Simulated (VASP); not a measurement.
# SiGe (Pm-3m) in VASP: notebook

The runs below take SiGe through single point, with HSE06, PBE, PBE-based screened hybrid.

All numbers are computed with VASP 6.6.1; they aren't measurements. Logs are shortened: lines on timing, memory, paths and dates and some standing lists are left out, and cuts for length are marked.

## Step 1: The crystal as given

It takes space group Pm-3m (No. 221, cubic). The conventional cell has a = 3.210 Å, b = 3.210 Å, c = 3.210 Å, α = 90.00°, β = 90.00°, γ = 90.00°. Around Ge (site symmetry m-3m) lie 8 Si at 2.78 Å. Si (site symmetry m-3m) is surrounded by 8 Ge at 2.78 Å.

The cell was built by a generator and needn't be a form met in nature.

## Step 2: Single point, HSE06

Contents of POSCAR:

```
SiGe
1.0
    3.2101506375      0.0000000000      0.0000000000
    0.0000000000      3.2101506375      0.0000000000
    0.0000000000      0.0000000000      3.2101506375
Ge Si
1 1
Direct
    0.0000000000      0.0000000000      0.0000000000
    0.5000000000      0.5000000000      0.5000000000
```

Contents of INCAR.step1:

```
PREC = Accurate
ENCUT = 520
EDIFF = 1E-5
ISMEAR = -1
SIGMA = 0.02
LREAL = False
LASPH = True
NELM = 100
ALGO = Normal
ISIF = 2
LWAVE = True
LCHARG = False
NBANDS = 16
GGA = PE
```

Contents of INCAR.step2:

```
PREC = Accurate
ENCUT = 520
EDIFF = 1E-7
ISMEAR = -1
SIGMA = 0.02
LREAL = False
LASPH = True
NELM = 100
ALGO = Normal
ISIF = 2
LWAVE = False
LCHARG = False
GGA = PE
LHFCALC = True
HFSCREEN = 0.2079
PRECFOCK = Normal
NBANDS = 16
ISTART = 1
```

Contents of KPOINTS:

```
Automatic mesh
0
Gamma
  4 4 4
```

Potentials or basis: VASP PAW PBE potentials, release 64 (Ge_d, Si).

Command:

```sh
cat potpaw_PBE.64/Ge_d/POTCAR potpaw_PBE.64/Si/POTCAR > POTCAR
cp INCAR.step1 INCAR
mpirun -np 1 vasp_std > vasp.out
cp INCAR.step2 INCAR
mpirun -np 1 vasp_std > vasp.out
```

OUTCAR:

```text
PREC = Accurate
   ENCUT = 520
   EDIFF = 1E-7
   ISMEAR = -1
   LREAL = False
   LASPH = True
   NELM = 100
   ISIF = 2
   GGA = PE
   LHFCALC = True
   HFSCREEN = 0.2079
   PRECFOCK = Normal
   ISTART = 1

 ion  position               nearest neighbor table
   1  0.000  0.000  0.000-   2 2.78   2 2.78   2 2.78   2 2.78   2 2.78   2 2.78   2 2.78   2 2.78

   2  0.500  0.500  0.500-   1 2.78   1 2.78   1 2.78   1 2.78   1 2.78   1 2.78   1 2.78   1 2.78

  LATTYP: Found a simple cubic cell.
 ALAT       =     3.2101506375

  Lattice vectors:

 A1 = (   3.2101506375,   0.0000000000,   0.0000000000)
 A2 = (   0.0000000000,   3.2101506375,   0.0000000000)
 A3 = (   0.0000000000,   0.0000000000,   3.2101506375)

Analysis of symmetry for initial positions (statically):
=====================================================================
 Subroutine PRICEL returns:
 Original cell was already a primitive cell.

 Routine SETGRP: Setting up the symmetry group for a
 simple cubic supercell.

 Subroutine GETGRP returns: Found 48 space group operations
 (whereof 48 operations were pure point group operations)
 out of a pool of 48 trial point group operations.

The static configuration has the point symmetry O_h .

Analysis of symmetry for dynamics (positions and initial velocities):
=====================================================================
 Subroutine PRICEL returns:
 Original cell was already a primitive cell.

 Routine SETGRP: Setting up the symmetry group for a
 simple cubic supercell.

 Subroutine GETGRP returns: Found 48 space group operations
 (whereof 48 operations were pure point group operations)
 out of a pool of 48 trial point group operations.

The dynamic configuration has the point symmetry O_h .

 Subroutine INISYM returns: Found 48 space group operations
 (whereof 48 operations are pure point group operations),
 and found     1 'primitive' translations

----------------------------------------------------------------------------------------

                                     Primitive cell

  volume of cell :      33.0808

  direct lattice vectors                    reciprocal lattice vectors
     3.210150637  0.000000000  0.000000000     0.311511861  0.000000000  0.000000000
     0.000000000  3.210150637  0.000000000     0.000000000  0.311511861  0.000000000
     0.000000000  0.000000000  3.210150637     0.000000000  0.000000000  0.311511861

  length of vectors
     3.210150637  3.210150637  3.210150637     0.311511861  0.311511861  0.311511861

  position of ions in fractional coordinates (direct lattice)
     0.000000000  0.000000000  0.000000000
     0.500000000  0.500000000  0.500000000

  ion indices of the primitive-cell ions
   primitive index   ion index
                 1           1
                 2           2

----------------------------------------------------------------------------------------

 KPOINTS: Automatic mesh

Automatic generation of k-mesh.
 Grid dimensions read from file:
 generate k-points for:    4    4    4

 Generating k-lattice:

  Cartesian coordinates                     Fractional coordinates (reciprocal lattice)
     0.077877965  0.000000000  0.000000000     0.250000000  0.000000000  0.000000000
     0.000000000  0.077877965  0.000000000     0.000000000  0.250000000  0.000000000
     0.000000000  0.000000000  0.077877965     0.000000000  0.000000000  0.250000000

  Length of vectors
     0.077877965  0.077877965  0.077877965

  Shift w.r.t. Gamma in fractional coordinates (k-lattice)
     0.000000000  0.000000000  0.000000000

 Subroutine IBZKPT returns following result:
 ===========================================

 Found     10 irreducible k-points:

 Following reciprocal coordinates:
            Coordinates               Weight
  0.000000  0.000000  0.000000      1.000000
  0.250000  0.000000  0.000000      6.000000
  0.500000  0.000000  0.000000      3.000000
  0.250000  0.250000  0.000000     12.000000
  0.500000  0.250000  0.000000     12.000000
  0.500000  0.500000  0.000000      3.000000
  0.250000  0.250000  0.250000      8.000000
  0.500000  0.250000  0.250000     12.000000
  0.500000  0.500000  0.250000      6.000000
  0.500000  0.500000  0.500000      1.000000
   k-points           NKPTS =     10   k-points in BZ     NKDIM =     64   number of bands    NBANDS=     16
   number of dos      NEDOS =    301   number of ions     NIONS =      2
   total plane-waves  NPLWV =  13824
   dimension x,y,z NGX =    24 NGY =   24 NGZ =   24
   dimension x,y,z NGXF=    48 NGYF=   48 NGZF=   48
   ions per type =               1   1
   NGX,Y,Z   is equivalent  to a cutoff of  12.43, 12.43, 12.43 a.u.
   NGXF,Y,Z  is equivalent  to a cutoff of  24.86, 24.86, 24.86 a.u.
 SYSTEM =  unknown system
   PREC   = accura    normal or accurate (medium, high low for compatibility)
   ISTART =      1    job   : 0-new  1-cont  2-samecut
   ICHARG =      0    charge: 1-file 2-atom 10-const
   ISPIN  =      1    spin polarized calculation?
   LNONCOLLINEAR =      F non collinear calculations
   LSORBIT =      F    spin-orbit coupling
   LASPH  =      T    aspherical Exc in radial PAW
   ENCUT  =  520.0 eV  38.22 Ry    6.18 a.u.   5.97  5.97  5.97*2*pi/ulx,y,z
   NELM   =    100;   NELMIN=  2; NELMDL=  0     # of ELM steps
   EDIFF  = 0.1E-06   stopping-criterion for ELM
   LREAL  =      F    real-space projection
   EDIFFG = 0.1E-05   stopping-criterion for IOM
   NSW    =      0    number of steps for IOM
   IBRION =     -1    ionic relax: 0-MD 1-quasi-New 2-CG
   NFREE  =      0    steps in history (QN), initial steepest desc. (CG)
   ISIF   =      2    stress and relaxation
   ISYM   =      3    0-nonsym 1-usesym 2-fastsym
   POTIM  = 0.5000    time-step for ionic-motion
   TEBEG  =    0.0;   TEEND  =   0.0 temperature during run
   PSTRESS=    0.0 pullay stress
   NELECT =      18.0000    total number of electrons
   NUPDOWN=      -1.0000    fix difference up-down
   EMIN   =  10.00;   EMAX   =-10.00  energy-range for DOS
   EFERMI =   0.00;   METHOD = LEGACY
   ISMEAR =    -1;   SIGMA  =   0.02  broadening in eV -4-tet -1-fermi 0-gaus
   EFERMI_NEDOS =   21; number of points for ismear=-14 and -15
   IALGO  =     38    algorithm
   IMIX   =      1    mixing-type and parameters
     AMIX     =   0.40;   BMIX     =  1.00
     AMIX_MAG =   1.60;   BMIX_MAG =  1.00
  volume/ion in A,a.u.               =      16.54       111.62
  Fermi-wavevector in a.u.,A,eV,Ry     =   1.336514  2.525646 24.303683  1.786270
  Thomas-Fermi vector in A             =   2.465135
   LORBIT       =      0    0 simple, 1 ext, 2 COOP (PROOUT), +10 PAW based schemes
   GGA     = PE    functional components
   LHFCALC =     T    Hartree Fock is set to
   PRECFOCK=normal    Normal, Fast or Accurate (Low or Medium for compatibility)
   ENCUT4O =  -1.0   cutoff for four orbital integrals eV
   NKREDX  =     1    reduce k-point grid by
   NKREDY  =     1    reduce k-point grid by
   NKREDZ  =     1    reduce k-point grid by
   AEXX    =    0.2500 exact exchange contribution
   HFSCREEN=    0.2079 screening length (either q_TF or 0.3 A-1)
   HFSCREENC=   0.2079 screening length for correlation (either q_TF or 0.3 A-1)
   ENCUTFOCK=  -1.0 apply spherical cutoff to Coloumb kernel
   IVDW    =     0    specifies the selected vdW correction
   LEPSILON=     F    determine dielectric tensor
   LRPA    =     F    only Hartree local field effects (RPA)
 non-spin polarized calculation
  energy-cutoff  :      520.00
  volume of cell :       33.08
 maximum number of plane-waves:       912
 NGX is ok and might be reduce to    24
  NGX = 18; NGY = 18; NGZ = 18

 number of electron      17.9999973 magnetization

 Free energy of the ion-electron system (eV)
  ---------------------------------------------------
  ext. energy  EPLUGINS =         0.00000000
  ---------------------------------------------------
  free energy    TOTEN  =       -10.57214748 eV

  energy without entropy =      -10.56999621  energy(sigma->0) =      -10.57107184

 E-fermi :   8.7192     XC(G=0):  -9.3059

 val. band max:        7.7620114034   @ k =   0.0000   0.0000   0.0000
 cond. band min:       8.7671533383   @ k =   0.2500   0.0000   0.0000
 fundamental gap:      1.0051419349
 Fermi energy:         8.7191959677

 k-point     1 :       0.0000    0.0000    0.0000
  band No.  band energies     occupation
      1     -19.9170      2.00000
      2     -19.9170      2.00000
      3     -19.8757      2.00000
      4     -19.8757      2.00000
      5     -19.8757      2.00000
      6      -7.2009      2.00000
[... 8 lines left out ...]
     15      19.6822      0.00000
     16      22.8290      0.00000

 k-point     2 :       0.2500    0.0000    0.0000
  band No.  band energies     occupation
      1     -19.9156      2.00000
      2     -19.8941      2.00000
      3     -19.8842      2.00000
      4     -19.8842      2.00000
      5     -19.8749      2.00000
      6      -6.2092      2.00000
[... 8 lines left out ...]
     15      18.0371      0.00000
     16      20.5436      0.00000

 k-point     3 :       0.5000    0.0000    0.0000
  band No.  band energies     occupation
      1     -19.9141      2.00000
      2     -19.8925      2.00000
      3     -19.8925      2.00000
      4     -19.8740      2.00000
      5     -19.8711      2.00000
      6      -3.4856      2.00000
[... 8 lines left out ...]
     15      16.7534      0.00000
     16      24.6071      0.00000

 k-point     4 :       0.2500    0.2500    0.0000
  band No.  band energies     occupation
      1     -19.9039      2.00000
      2     -19.8944      2.00000
      3     -19.8833      2.00000
      4     -19.8830      2.00000
      5     -19.8812      2.00000
      6      -5.2178      2.00000
[... 8 lines left out ...]
     15      19.3642      0.00000
     16      19.4936      0.00000
[... 58 lines left out ...]
 k-point     8 :       0.5000    0.2500    0.2500
  band No.  band energies     occupation
      1     -19.9035      2.00000
      2     -19.9022      2.00000
      3     -19.8916      2.00000
      4     -19.8791      2.00000
      5     -19.8564      2.00000
      6      -1.5600      2.00000
[... 8 lines left out ...]
     15      21.7554      0.00000
     16      21.8756      0.00000

 k-point     9 :       0.5000    0.5000    0.2500
  band No.  band energies     occupation
      1     -19.9144      2.00000
      2     -19.9011      2.00000
      3     -19.9011      2.00000
      4     -19.8673      2.00000
      5     -19.8436      2.00000
      6       0.6296      2.00000
[... 8 lines left out ...]
     15      24.5068      0.00000
     16      24.5068      0.00000

 k-point    10 :       0.5000    0.5000    0.5000
  band No.  band energies     occupation
      1     -19.9120      2.00000
      2     -19.9120      2.00000
      3     -19.9120      2.00000
      4     -19.8431      2.00000
      5     -19.8431      2.00000
      6       2.5166      2.00000
[... 8 lines left out ...]
     15      29.4139      0.00000
     16      29.7253      0.00000

------------------------ aborting loop because EDIFF is reached ----------------------------------------

  FORCE on cell =-STRESS in cart. coord.  units (eV):
  Direction    XX          YY          ZZ          XY          YZ          ZX
  --------------------------------------------------------------------------------------
  -------------------------------------------------------------------------------------
  Total       -0.4705218     -0.4705218     -0.4705218     -0.0000000     -0.0000000     -0.0000000
  in kB      -22.7884128    -22.7884128    -22.7884128     -0.0000000     -0.0000000     -0.0000000
  external PRESSURE =     -22.7884128 kB  Pullay stress =       0.0000000 kB

 VOLUME and BASIS-vectors are now :
 -----------------------------------------------------------------------------
  energy-cutoff  :      520.00
  volume of cell :       33.08
      direct lattice vectors                 reciprocal lattice vectors
     3.210150637  0.000000000  0.000000000     0.311511861  0.000000000  0.000000000
     0.000000000  3.210150637  0.000000000     0.000000000  0.311511861  0.000000000
     0.000000000  0.000000000  3.210150637     0.000000000  0.000000000  0.311511861

 POSITION                                       TOTAL-FORCE (eV/Angst)
 -----------------------------------------------------------------------------------
      0.00000      0.00000      0.00000         0.000000      0.000000      0.000000
      1.60508      1.60508      1.60508         0.000000      0.000000      0.000000
 -----------------------------------------------------------------------------------
    total drift:                                0.000003      0.000002      0.000003

  FREE ENERGIE OF THE ION-ELECTRON SYSTEM (eV)
  ---------------------------------------------------
  free  energy   TOTEN  =       -10.5721474799 eV

  energy  without entropy=      -10.5699962101  energy(sigma->0) =      -10.57107184
```

It took 2.3 min on 1 thread of Intel Xeon 6975P-C (Granite Rapids), shared host; peak memory 0.24 GiB.

What came out:

```
Free energy            : -10.5721 eV
Pressure               : -2.3 GPa
Band gap on the k mesh : none (metal or under the smearing width)
```

Levels at points of the mesh, in eV from the Fermi level:
| k point | band 5 | band 6 | band 7 | band 8 | band 9 | band 10 | band 11 | band 12 | band 13 | band 14 |
| --- | --- | --- | --- | --- | --- | --- | --- | --- | --- | --- |
| (0.00, 0.00, 0.00) | -28.59 | -15.92 | -1.16 | -0.96 | -0.96 | -0.96 | 3.34 | 3.34 | 10.96 | 10.96 |
| (0.50, 0.00, 0.00) | -28.59 | -12.20 | -11.64 | 2.82 | 2.82 | 2.97 | 2.97 | 3.53 | 4.12 | 6.19 |
| (0.50, 0.50, 0.00) | -28.56 | -9.02 | -7.99 | -7.22 | -7.22 | 4.82 | 5.44 | 7.77 | 7.77 | 8.95 |
| (0.50, 0.50, 0.50) | -28.56 | -6.20 | -5.14 | -3.24 | -3.24 | -3.24 | -2.93 | -2.93 | -2.93 | 20.69 |

Caveat: the k mesh is coarse (spacing up to 0.49 Å⁻¹), so the values aren't converged, least of all with exact exchange; the PAW data sets were made with another functional, which shifts forces and pressure a little.

## Step 3: Single point, PBE

Contents of INCAR:

```
ALGO     = Normal         # electronic algorithm
EDIFF    = 1E-7           # SCF threshold, eV
ENCUT    = 520            # plane-wave cutoff, eV
GGA      = PE             # functional
ISIF     = 2              # what is computed and relaxed
ISMEAR   = -1             # smearing method
LASPH    = True           # aspherical terms in the spheres
LCHARG   = False          # write CHGCAR
LREAL    = False          # projectors in reciprocal space
LWAVE    = False          # write WAVECAR
NBANDS   = 16             # bands
NELM     = 100            # most SCF steps
PREC     = Accurate       # precision mode
SIGMA    = 0.02           # smearing width, eV
```

Contents of KPOINTS:

```
k-points
0
Gamma
  6 6 6
```

POSCAR is that of step 2.

Potentials or basis: VASP PAW PBE potentials, release 64 (Ge_d, Si).

Command:

```sh
cat potpaw_PBE.64/Ge_d/POTCAR potpaw_PBE.64/Si/POTCAR > POTCAR
mpirun -np 1 vasp_std > vasp.out
```

It took 3.6 s on 1 thread of Intel Xeon 6975P-C (Granite Rapids), shared host; peak memory 0.14 GiB.

It converged, with:

| Item | Value |
| --- | --- |
| Free energy | -8.9329 eV |
| Pressure | 4.4 GPa |
| Band gap on the k mesh | none (metal or under the smearing width) |

Levels at points of the mesh, in eV from the Fermi level:
```csv
k point,band 5,band 6,band 7,band 8,band 9,band 10,band 11,band 12,band 13,band 14
"(0.00, 0.00, 0.00)",-24.42,-13.54,-0.62,-0.31,-0.31,-0.31,3.61,3.61,10.48,10.48
"(0.50, 0.00, 0.00)",-24.42,-10.25,-9.66,3.05,3.05,3.19,3.19,3.60,4.24,6.23
"(0.50, 0.50, 0.00)",-24.39,-7.47,-6.39,-5.74,-5.74,4.80,5.41,7.59,7.59,8.86
"(0.50, 0.50, 0.50)",-24.39,-5.06,-3.94,-2.28,-2.28,-2.28,-1.98,-1.98,-1.98,19.89
```

(Part 1 of 2 ends here.)
